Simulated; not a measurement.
All numbers below come from DFT PBE, scalar-relativistic, plane waves, PAW. Settings: cutoff 420 eV, Γ-centred meshes spaced at most about 0.3 Å⁻¹, and about 0.25 Å⁻¹ or finer for metals (2π included), Gaussian smearing. No spin polarisation.

Each guess is relaxed in cell and atoms at zero pressure, on a coarse mesh first where it starts far from rest and then on a converged one. The steps can't lower the symmetry of the start, but it can rise. Energies are static (0 K, no zero-point motion).

Two unrelaxed guesses for AlIn2As2P:

A.

```xyz
6
Lattice="4.1070 0.0000 0.0000 -2.0535 3.5568 0.0000 0.0000 0.0000 9.9123" Properties=species:S:1:pos:R:3 pbc="T T T"
Al    0.0000    0.0000    4.9562
In    0.0000    2.3712    4.9562
In    2.0535    1.1856    4.9562
P     0.0000    0.0000    0.0000
As    0.0000    0.0000    2.3004
As    0.0000    0.0000    7.6120
```

B.

```xyz
6
Lattice="5.2291 0.0000 0.0000 0.0000 5.2291 0.0000 0.0000 0.0000 5.8387" Properties=species:S:1:pos:R:3 pbc="T T T"
Al    2.6145    2.6145    2.9194
In    2.6145    2.6145    0.9938
In    2.6145    2.6145    4.8449
P     0.0000    0.0000    0.0000
As    0.0000    2.6145    2.9194
As    2.6145    0.0000    2.9194
```

Problem. Where do they end, and which end is lower?

Solution. A ends lower, by 158 meV/atom. A: P6/mmm at 24.1 Å³/atom → P6/mmm at 37.6 Å³/atom; B: P4/mmm at 26.6 Å³/atom → P4/mmm at 30.7 Å³/atom. The shortest distance is 2.18 Å (As–P) in the end of A and 2.29 Å (Al–As) in the end of B. End of A. Conventional cell: a = 5.274 Å, c = 9.366 Å. Al is surrounded by 2 As at 2.51 Å and 6 In at 3.04 Å; In is surrounded by 3 Al at 3.04 Å, 3 In at 3.04 Å and 6 As at 3.94 Å; P is surrounded by 2 As at 2.18 Å; As has 1 P at 2.18 Å, 1 Al at 2.51 Å and 6 In at 3.94 Å. End of B. Conventional cell: a = 4.584 Å, c = 8.769 Å. Around Al lie 4 As at 2.29 Å and 2 In at 2.92 Å; around In lie 1 Al at 2.92 Å, 1 In at 2.93 Å, 4 P at 3.56 Å and 4 As at 3.71 Å; P has 8 In at 3.56 Å (long contacts); As has 2 Al at 2.29 Å, 4 As at 3.24 Å and 4 In at 3.71 Å.

Ends held by symmetry can be saddle points. Neither end is the lowest form computed: that has space group P6/mmm (No. 191) and lies 0.48 eV/atom below the better end. Even the lowest of the cells shown lies +0.59 eV/atom against the elements. Some candidate types were left out of the draw beforehand, so a known form may be missing.
